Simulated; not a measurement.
Input

```yaml
crystal:
  lattice:
    - [2.6673447241, 0.0, 0.0]
    - [0.0, 2.6673447241, 0.0]
    - [0.0, 0.0, 2.6673447241]
  atoms:
    - { symbol: Au, position: [0.0, 0.0, 0.0] }
hamiltonian:
  xc: lda
  pseudopotentials:
    kind: paw_fr
    paw:
      Au: "pseudopotentials/Au.paw"
basis:
  ecutwfc: 420
  fft_grid_basis: typed
kpoints:
  mp_grid: { grid: [12, 12, 12], shift: [0, 0, 0] }
magnetization:
  noncollinear: true
  spin_orbit: true
scf:
  occupations: { method: fermi_dirac, width: 0.1 }
output:
  write_density: true
  write_potential: true
  elf: true
  volumetric_format: npy
```

and its output:

```
Warning: the record states the generating functional pbe (its physics header spells it `PBE`), which answers neither for hamiltonian.xc's functional nor for the lda family's — results may be inconsistent (PPs are generated against a specific XC)
Engine: dft, aarch64-unknown-linux-gnu
Pseudopotentials: kind: paw_fr
Pseudopotential: Au, paw_fr, valence charge 19, recommended cutoff 420 eV (normal) 
Functional definition: SPW92
  exchange = slater_x
  correlation = pw_c
non-collinear run that drives no moment, with spin-orbit: no starting moment large enough to seed its density (crystal.atoms[].spin), no starting occupations that ask for one, no magnetisation constraint and no magnetic field, so the semilocal B_xc is pinned to zero
Crystal: 1 atoms, lattice volume = 18.977 Å³
Basis set: ecut = 420 eV, 365 PW (Γ)
Bands: 28, of which v1, the nominal top of the filled ones, is band 19 counted from 1 (18 counted from 0)
Symmetry: 48 space group operations + 48 with time reversal
Magnetic group: BNS 221.93 (UNI 1595), of the structure as read, at distance tolerance 2.7e-5 Å
k-points: 84 of 1728
Projection manifold: j_resolved (fully-relativistic pseudo-atomic orbitals)
Non-local potential: Au, projectors of the file, l = 0: 3, l = 1: 4, l = 2: 4, l = 3: 2
PAW form: soft (Blöchl's): semilocal exchange-correlation on the pseudo side does not see the compensation charge
PAW frozen core: Au, regenerated for the run's functional, and the local potential with it (the file was generated under x = pbe(κ = 0.804, μ = 0.2195149727645171), c = pbe(β = 0.06672455060314922))
PAW one-centre angular grid: Au, 590 points (default); XC on 64 Gauss nodes
Initial density: superposition of atomic densities (chi_scale 0.1, normalization cell)
Initial wavefunctions: pseudopotential atomic-orbital guess
Functional: x = slater, c = lda
SCF iter   1: F=—  HF=-12901.135651 eV  |F-HF|=—  |Δ(HF+E_count)|=         —  Δρ=8.51e-2  dr2=1.38e0  dr2_m=0.00e0 (ungated)  ethr=3.10e-3  |M|=0.00e0 ∫|m|=0.00e0 μB  |m|>n=0.0e0 m-floor=0.0e0 τ_xc=0.0e0  β_m=0.30  ⟨swp⟩=6.6  Hψ=5535  notcnv=0  defer=48
SCF iter   2: F=—  HF=-12900.885273 eV  |F-HF|=—  |Δ(HF+E_count)|=   2.50e-1  Δρ=5.30e-2  dr2=5.43e-1  dr2_m=0.00e0 (ungated)  ethr=3.10e-3  |M|=0.00e0 ∫|m|=0.00e0 μB  |m|>n=0.0e0 m-floor=0.0e0 τ_xc=0.0e0  β_m=0.53  ⟨swp⟩=2.0  Hψ=1766  notcnv=0  defer=228
SCF iter   3: F=—  HF=-12900.716310 eV  |F-HF|=—  |Δ(HF+E_count)|=   1.69e-1  Δρ=7.46e-3  dr2=4.94e-3  dr2_m=0.00e0 (ungated)  ethr=2.86e-3  |M|=0.00e0 ∫|m|=0.00e0 μB  |m|>n=0.0e0 m-floor=0.0e0 τ_xc=0.0e0  β_m=0.74  ⟨swp⟩=2.0  Hψ=1733  notcnv=0  defer=228
SCF iter   4: F=—  HF=-12900.717504 eV  |F-HF|=—  |Δ(HF+E_count)|=   1.19e-3  Δρ=6.88e-4  dr2=8.36e-5  dr2_m=0.00e0 (ungated)  ethr=2.60e-5  |M|=0.00e0 ∫|m|=0.00e0 μB  |m|>n=0.0e0 m-floor=0.0e0 τ_xc=0.0e0  β_m=0.78  ⟨swp⟩=2.6  Hψ=2100  notcnv=0  defer=226
SCF iter   5: F=—  HF=-12900.717491 eV  |F-HF|=—  |Δ(HF+E_count)|=   1.27e-5  Δρ=2.80e-4  dr2=1.48e-5  dr2_m=0.00e0 (ungated)  ethr=4.40e-7  |M|=0.00e0 ∫|m|=0.00e0 μB  |m|>n=0.0e0 m-floor=0.0e0 τ_xc=0.0e0  β_m=0.86  ⟨swp⟩=2.1  Hψ=1824  notcnv=0  defer=226
SCF iter   6: F=—  HF=-12900.717490 eV  |F-HF|=—  |Δ(HF+E_count)|=   1.48e-6  Δρ=3.16e-5  dr2=1.56e-7  dr2_m=0.00e0 (ungated)  ethr=7.79e-8  |M|=0.00e0 ∫|m|=0.00e0 μB  |m|>n=0.0e0 m-floor=0.0e0 τ_xc=0.0e0  β_m=0.86  ⟨swp⟩=2.6  Hψ=1791  notcnv=0  defer=226
SCF iter   7: F=-12900.717490 eV  HF=-12900.717490 eV  |F-HF|=4.07e-10  |Δ(HF+E_count)|=   4.65e-8  Δρ=2.14e-6  dr2=6.69e-10  dr2_m=0.00e0 (ungated)  ethr=5.26e-10  |M|=0.00e0 ∫|m|=0.00e0 μB  |m|>n=0.0e0 m-floor=0.0e0 τ_xc=0.0e0  ⟨swp⟩=7.5  Hψ=4482  notcnv=0
SCF 1 converged in 7 iterations: F = -12900.717490 eV  dr2 = 6.69e-10
SCF converged after 7 iterations
Magnetization: |M| = 0.0000 μB,  M = (+0.0000, +0.0000, +0.0000) μB
Absolute magnetization: 0.0000 μB (∫|m|)
  site 0: m = (+0.0000, +0.0000, +0.0000) μB, |m| = 0.0000 μB  (R = 1.10 Å)
Free energy (F): -12900.717490 eV
Harris-Foulkes:  -12900.717490 eV  (|F-HF|=4.07e-10)
Internal energy: -12900.704433 eV  (E = F + TS)
E sigma→0 (E₀):  -12900.710962 eV
Entropy (-TS):   -0.013057 eV (-13.057 meV/atom)
Fermi energy:    17.155972 eV
--- Per-component energies (eV) ---
  E_band       = -271.482729
  E_kinetic    = 605.379587
  E_local      = -1957.084963  (includes V_loc(G=0)·N_el)
  E_nonlocal   = 67.304296
  E_hartree    = 824.738169
  E_xc         = -227.079422
  E_vxc        = -275.488764  (∫ρ·V_xc dr)
  E_paw        = -9449.752180  (= ΣΔE_a)
  E_vpaw       = -361.071828  (= ΣTr[D̂ρ^β])
  E_aug_tail   = 0.001178  (compensation charges beyond the density's cutoff)
  E_ewald      = -2764.742772
  E_core_change = 0.531673  (= ΣΔE_core)
  E_smearing   = -0.013057  (= −TS)
  E_closure    = -0.000000  (closes the sum)
  Σ components = -12900.717490   (vs F -12900.717490, Δ=0.00e0)
--- Band table (eV; the first three rows and the last of 84) ---
  k-point 0: bands = ["-87.8523", "-87.8523", "-51.5675", "-51.5675", "-34.7466", "-34.7466", "-34.7466", "-34.7466", "8.5432", "8.5432", "10.7049", "10.7049", "10.7049", "10.7049", "15.4588", "15.4588", "15.4588", "15.4588", "16.4945", "16.4945", "29.9236", "29.9236", "31.9455", "31.9455", "31.9455", "31.9455", "36.7482", "36.7482"]
  k-point 1: bands = ["-87.8514", "-87.8514", "-51.5702", "-51.5702", "-34.7631", "-34.7631", "-34.7446", "-34.7446", "8.7232", "8.7232", "10.7323", "10.7323", "10.8493", "10.8493", "15.3343", "15.3343", "15.4206", "15.4206", "16.4076", "16.4076", "29.4679", "29.4679", "31.3732", "31.3732", "32.2541", "32.2541", "37.4383", "37.4383"]
  k-point 2: bands = ["-87.8490", "-87.8490", "-51.5775", "-51.5775", "-34.8078", "-34.8078", "-34.7390", "-34.7390", "9.1944", "9.1944", "10.8075", "10.8075", "11.3158", "11.3158", "15.0164", "15.0164", "15.2722", "15.2722", "16.2333", "16.2333", "27.4521", "27.4521", "31.8034", "31.8034", "33.1084", "33.1084", "37.0323", "37.0323"]
  k-point 83: bands = ["-87.8128", "-87.8128", "-51.6822", "-51.6822", "-35.0446", "-35.0446", "-35.0446", "-35.0446", "11.3019", "11.3019", "11.3019", "11.3019", "12.1633", "12.1633", "17.2194", "17.2194", "17.2194", "17.2194", "23.6667", "23.6667", "26.8259", "26.8259", "26.8259", "26.8259", "27.1287", "27.1287", "30.7662", "30.7662"]
```

Launched by

```sh
dft run input.yaml --threads 2 --pin off --max-ram 5120MiB --backend cpu --events-out ev --progress --plain --runs-dir out
```

On 2 threads of Arm Neoverse V1 (shared host) this took about 4.6 s of wall time and 8.6 s of CPU time.
